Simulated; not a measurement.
ScBSb3: a bulk modulus from differences

The cell was found from a proposed guess, not taken from experiment.

All numbers below come from an electronic-structure code, DFT PBE, scalar-relativistic, plane waves, PAW. Plane waves to 420 eV, a 6×6×6 mesh through Γ for the 10-atom cell and 0.10 eV Gaussian smearing; no spin polarisation.

```yaml
crystal:
  lattice:
    - [3.80150, 2.19480, 4.44976]
    - [-3.80150, 2.19480, 4.44976]
    - [0.00000, -4.38959, 4.44976]
  atoms:
    - { symbol: Sc, position: [0.24401, 0.24401, 0.24401] }
    - { symbol: Sc, position: [0.75599, 0.75599, 0.75599] }
    - { symbol: B, position: [0.93827, 0.93827, 0.93827] }
    - { symbol: B, position: [0.06173, 0.06173, 0.06173] }
    - { symbol: Sb, position: [0.73818, 0.16222, 0.35534] }
    - { symbol: Sb, position: [0.64466, 0.26182, 0.83778] }
    - { symbol: Sb, position: [0.26182, 0.83778, 0.64466] }
    - { symbol: Sb, position: [0.35534, 0.73818, 0.16222] }
    - { symbol: Sb, position: [0.16222, 0.35534, 0.73818] }
    - { symbol: Sb, position: [0.83778, 0.64466, 0.26182] }
```

The cell was set to several volumes, with shape and atoms relaxed at each where symmetry leaves them free. Pressure is positive in compression, and energies count from the lowest row. No row has a gap on its mesh.

```
row  V (Å³/atom)  P (GPa)  ΔE (meV/atom)
  1       19.603    11.23           82.7
  2       20.271     7.66           43.6
  3       20.939        ?              ?
  4       21.608     2.11            4.2
  5       22.276    -0.01            0.0
  6       22.944    -1.76            3.8
  7       23.613    -3.18           14.3
```

Problem. Find B = −V·ΔP/ΔV from rows 4 and 6 and from rows 1 and 2, and from the two its slope B′ and its value B0 at zero pressure.

Solution. Rows 4 and 6 give −(21.608 + 22.944)/2 × (-1.76 − (2.11))/(22.944 − 21.608) = 64.5 GPa at a mean pressure of 0.17 GPa. Rows 1 and 2 give −(19.603 + 20.271)/2 × (7.66 − (11.23))/(20.271 − 19.603) = 106.5 GPa at a mean pressure of 9.45 GPa. So B′ = (106.5 − 64.5)/(9.45 − (0.17)) = 4.53 and B0 = 64.5 − 4.53 × (0.17) = 63.7 GPa. A third-order Birch–Murnaghan fit to all the energies gives B0 = 64.2 GPa and B′ = 4.9.

Problem. Estimate the pressure and energy of row 3.

Solution. From row 5, V0 = 22.276 × (1 + (-0.01)/63.7) = 22.273 Å³/atom. Murnaghan's form P = (B0/B′)·[(V0/V)^B′ − 1] gives (63.7/4.53) × [(22.273/20.939)^4.53 − 1] = 4.54 GPa; the computed pressure is 4.65 GPa, so the estimate is off by -0.11 GPa. The work of compression from row 4, with the mean of the two pressures, gives ΔE = 4.2 + (4.54 + 2.11)/2 × (21.608 − 20.939)/160.2 × 1000 = 18.1 meV/atom (1 eV/Å³ = 160.2 GPa); the computed value is 18.2 meV/atom.

These runs have no spin–orbit coupling, which can matter for Sb. All volumes keep the k mesh of the relaxed cell. A structure relaxed within its symmetry needn't be a true minimum.

Wall time of the runs with 10 atoms in the input, where recorded: PBE cell relaxation (2 runs), 1.7 to 5.4 min each; PBE fixed-volume relaxation (6 runs), 4 to 5.2 min each. They ran on one thread of Arm Neoverse V2. Launch command: `dft run input.yaml --threads 1 --pin off --max-ram 2560MiB --backend cpu --events-out ev --progress --plain --runs-dir out`. The times give a sense of scale, and aren't a controlled comparison. The hosts were shared, so the times are rough. The program was a development build.
